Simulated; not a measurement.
The cell is Al3Sb2P, ordered on the zincblende lattice (Imm2) with 6 atoms a cell; cell and atoms were relaxed with r2SCAN. The symmetry is Imm2 (No. 44, orthorhombic); a = 4.199 Å, b = 12.597 Å, c = 5.930 Å in the conventional setting, 26.14 Å³ an atom. P is surrounded by 4 Al at 2.38–2.45 Å; Al is surrounded by 2 P at 2.45 Å and 2 Sb at 2.66 Å; Sb is surrounded by 4 Al at 2.64–2.67 Å; Al is surrounded by 1 P at 2.38 Å and 3 Sb at 2.64–2.67 Å.

```cif
data_structure
_symmetry_space_group_name_H-M 'Imm2'
_symmetry_Int_Tables_number 44
_cell_length_a 4.1987
_cell_length_b 12.5973
_cell_length_c 5.9298
_cell_angle_alpha 90.000
_cell_angle_beta 90.000
_cell_angle_gamma 90.000
_cell_volume 313.64
loop_
_atom_site_label
_atom_site_type_symbol
_atom_site_symmetry_multiplicity
_atom_site_Wyckoff_symbol
_atom_site_fract_x
_atom_site_fract_y
_atom_site_fract_z
_atom_site_occupancy
P1 P 2 a 0.00000 0.00000 0.00290 1
Al1 Al 2 b 0.50000 0.00000 0.21659 1
Sb1 Sb 4 d 0.00000 0.33532 0.99794 1
Al2 Al 4 d 0.50000 0.34692 0.26732 1
```

4 runs of the program on this cell differ in the functional (and in the settings that go with it). Levels are in eV from each run's valence top; v1 is the last filled band, c1 the first empty one.

Run A, mean stress -0.3 GPa (compression positive):
```tsv
point	v4	v3	v2	v1	c1	c2
Γ	-1.46	-0.34	-0.32	0.00	2.40	3.55
X	-2.29	-1.92	-0.99	-0.01	2.13	2.61
F₀	-2.79	-2.39	-2.22	-1.35	2.48	2.79
Λ₀	-1.23	-1.16	-0.79	-0.51	2.34	3.02
R	-2.72	-2.30	-1.21	-1.15	2.76	4.59
W	-2.69	-2.17	-1.63	-1.43	3.72	3.90
```

Run B, mean stress 0.0 GPa (compression positive):
```tsv
point	v4	v3	v2	v1	c1	c2
Γ	-1.37	-0.35	-0.33	0.00	1.45	2.62
X	-2.17	-1.84	-0.94	-0.01	1.17	1.65
F₀	-2.63	-2.27	-2.14	-1.31	1.53	1.84
Λ₀	-1.19	-1.09	-0.80	-0.49	1.39	2.07
R	-2.56	-2.20	-1.17	-1.12	1.85	3.56
W	-2.54	-2.06	-1.56	-1.38	2.73	2.91
```

Run C, mean stress -0.2 GPa (compression positive):
```tsv
point	v4	v3	v2	v1	c1	c2
Γ	-1.43	-0.35	-0.33	0.00	1.75	2.89
X	-2.25	-1.88	-0.98	-0.01	1.48	1.96
F₀	-2.75	-2.35	-2.20	-1.34	1.83	2.14
Λ₀	-1.23	-1.13	-0.80	-0.50	1.70	2.37
R	-2.67	-2.26	-1.20	-1.15	2.12	3.91
W	-2.64	-2.14	-1.61	-1.41	3.06	3.23
```

Run D, mean stress +1.2 GPa (compression positive):
```tsv
point	v4	v3	v2	v1	c1	c2
Γ	-1.31	-0.33	-0.32	0.00	1.08	2.10
X	-2.09	-1.78	-0.89	-0.02	0.90	1.35
F₀	-2.51	-2.18	-2.04	-1.25	1.26	1.55
Λ₀	-1.14	-1.04	-0.77	-0.46	1.07	1.73
R	-2.45	-2.12	-1.11	-1.07	1.44	3.23
W	-2.45	-2.02	-1.49	-1.32	2.34	2.53
```

**Question.** Match the runs to PBE, r2SCAN, HSE06, PBE0.

**Answer.** A is PBE0, B is r2SCAN, C is HSE06, D is PBE. In order of the gap: PBE 0.90, r2SCAN 1.17, HSE06 1.48, PBE0 2.13 eV.

(Calculated; spin-unpolarised; the phase may be known or hypothetical.)

No spin-orbit coupling is included; it can move band edges with weight on the heavy atoms by tenths of an eV.

The program warns that its thresholds are loose for a hybrid's stress.

Wall-clock times with 6 atoms in the input: PBE band structure, 18 s; r2SCAN single point, 24 s; r2SCAN relaxation, 59 s; PBE relaxation, 97 s; PBE0 single point, 2.5 min; HSE06 single point, 2.6 min. They ran on 4 threads of Arm Neoverse V1. Launch command: `dft run input.yaml --threads 4 --pin off --max-ram 6451MiB --backend cpu --events-out ev --progress --plain --runs-dir out`. The times give a sense of scale, and aren't a controlled comparison. The hosts were shared with other jobs. The program was a development build.
